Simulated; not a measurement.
# Band structure of LuAg

```xyz
2
Lattice="3.5669 0.0000 0.0000 0.0000 3.5669 0.0000 0.0000 0.0000 3.5669" Properties=species:S:1:pos:R:3 pbc="T T T"
Ag    0.0000    0.0000    0.0000
Lu    1.7835    1.7835    1.7835
```

Atoms are numbered in the order listed.

Conventional cell: a = 3.567 Å, b = 3.567 Å, c = 3.567 Å, α = 90.00°, β = 90.00°, γ = 90.00°. Ag (atom 1) has 8 Lu at 3.09 Å as nearest neighbours. Lu (atom 2) is surrounded by 8 Ag at 3.09 Å.

The structure comes from a relaxation in the same program, started in the CsCl type, and has space group Pm-3m. Whether it is a known phase or the ground state wasn't checked.

Spin–orbit coupling is left out, though it moves levels of the heavy atoms by tenths of an eV or more.

These are results of DFT, PBE, all-electron LAPW, scalar-relativistic, not measurements.

Sampling and basis: a Γ-centred 12×12×12 k mesh, Fermi–Dirac smearing of 0.08 eV, basis error target 0.25 meV/atom, no spin polarisation.

Points in fractions of the reciprocal vectors of this cell: Γ (0, 0, 0), X (0, 0.5, 0), M (0.5, 0.5, 0), R (0.5, 0.5, 0.5). The path joins them by straight lines in the order Γ–X–M–Γ–R–X–R–M; legs that retrace an earlier one aren't tabulated. Energies are in eV from the Fermi level.

**Question.** Metal or insulator at this level of theory?

**Answer.** No gap opens: metallic or semimetallic.

**Question.** Tabulate bands 24 to 30, counted from the lowest band of the run, along the path.

**Answer.** 
```
k (1/Å)  point  band 24  band 25  band 26  band 27  band 28  band 29  band 30
   0.00      Γ    -4.79    -4.79    -4.79     0.80     0.80     4.78     4.78
   0.13           -4.79    -4.79    -4.78     0.78     0.79     4.32     4.32
   0.25           -4.80    -4.80    -4.74     0.68     0.73     3.63     3.63
   0.38           -4.81    -4.81    -4.70     0.34     0.65     3.02     3.02
   0.50           -4.82    -4.82    -4.66    -0.33     0.55     2.51     2.51
   0.63           -4.82    -4.82    -4.62    -1.20     0.47     2.14     2.14
   0.75           -4.83    -4.59    -4.29    -2.08     0.40     1.91     1.91
   0.88      X    -4.83    -4.58    -3.87    -2.60     0.38     1.83     1.83
   1.01           -4.84    -4.61    -3.69    -2.61     0.46     1.78     1.91
   1.13           -4.88    -4.69    -3.26    -2.62     0.67     1.61     2.14
   1.26           -4.85    -4.80    -2.66    -2.62     0.97     1.34     2.48
   1.38           -4.92    -4.66    -2.56    -1.96     0.98     1.24     2.89
   1.51           -5.03    -4.48    -2.44    -1.19     0.57     1.33     3.29
   1.64           -5.11    -4.37    -2.28    -0.41     0.22     1.11     3.59
   1.76      M    -5.14    -4.33    -2.20     0.07     0.07     0.80     3.71
   1.94           -5.07    -4.40    -2.41    -0.48     0.13     1.30     3.51
   2.12           -4.92    -4.60    -3.20    -0.66     0.28     1.56     3.12
   2.30           -4.87    -4.77    -4.17    -0.26     0.45     1.53     2.84
   2.47           -4.91    -4.72    -4.70     0.34     0.60     1.70     2.87
   2.65           -4.84    -4.80    -4.71     0.66     0.71     2.58     3.30
   2.83           -4.80    -4.79    -4.76     0.77     0.78     3.88     4.08
   3.01      Γ    -4.79    -4.79    -4.79     0.80     0.80     4.78     4.78
   3.23           -4.80    -4.80    -4.74     0.77     0.77     3.49     4.24
   3.44           -4.86    -4.86    -4.67     0.72     0.72     2.12     3.38
   3.66           -4.94    -4.94    -4.55     0.66     0.66     1.52     2.68
   3.88           -4.83    -4.83    -3.72     0.22     0.22     1.81     2.72
   4.10           -4.61    -4.61    -2.65    -0.51    -0.51     2.77     3.49
   4.31           -4.40    -4.40    -1.77    -1.12    -1.12     3.21     4.51
   4.53      R    -4.31    -4.31    -1.36    -1.36    -1.36     2.52     5.77
   4.71           -4.40    -4.34    -1.60    -1.26    -1.17     3.02     4.56
   4.89           -4.61    -4.45    -2.04    -1.12    -0.68     3.43     3.52
   5.07           -4.82    -4.63    -2.39    -1.34    -0.03     2.52     3.04
   5.24           -4.96    -4.83    -2.57    -2.02     0.65     1.66     3.28
   5.42           -4.95    -4.78    -2.84    -2.62     0.98     1.26     2.56
   5.60           -4.86    -4.64    -3.54    -2.61     0.54     1.68     2.03
   5.78      X    -4.83    -4.58    -3.87    -2.60     0.38     1.83     1.83
   7.02      R    -4.31    -4.31    -1.36    -1.36    -1.36     2.52     5.77
   7.15           -4.37    -4.31    -1.45    -1.30    -1.30     2.78     4.64
   7.28           -4.55    -4.31    -1.65    -1.14    -1.14     3.49     3.49
   7.40           -4.80    -4.32    -1.85    -0.89    -0.89     2.52     4.48
   7.53           -5.06    -4.32    -2.00    -0.58    -0.58     1.76     4.52
   7.65           -5.17    -4.32    -2.11    -0.27    -0.27     1.23     4.12
   7.78           -5.15    -4.33    -2.18    -0.02    -0.02     0.91     3.82
   7.90      M    -5.14    -4.33    -2.20     0.07     0.07     0.80     3.71
```

Cost: the run behind this (2 atoms in its input) took 2.1 min of wall time on one thread of Intel Xeon at 2.5 GHz (Skylake/Cascade Lake), with a peak memory of 0.58 GiB. The command was `dft run input.yaml --threads 1 --pin off --max-ram 2048MiB --backend cpu --events-out ev --progress --plain --runs-dir out`. The host was shared, so the time is rough. The program was a development build.
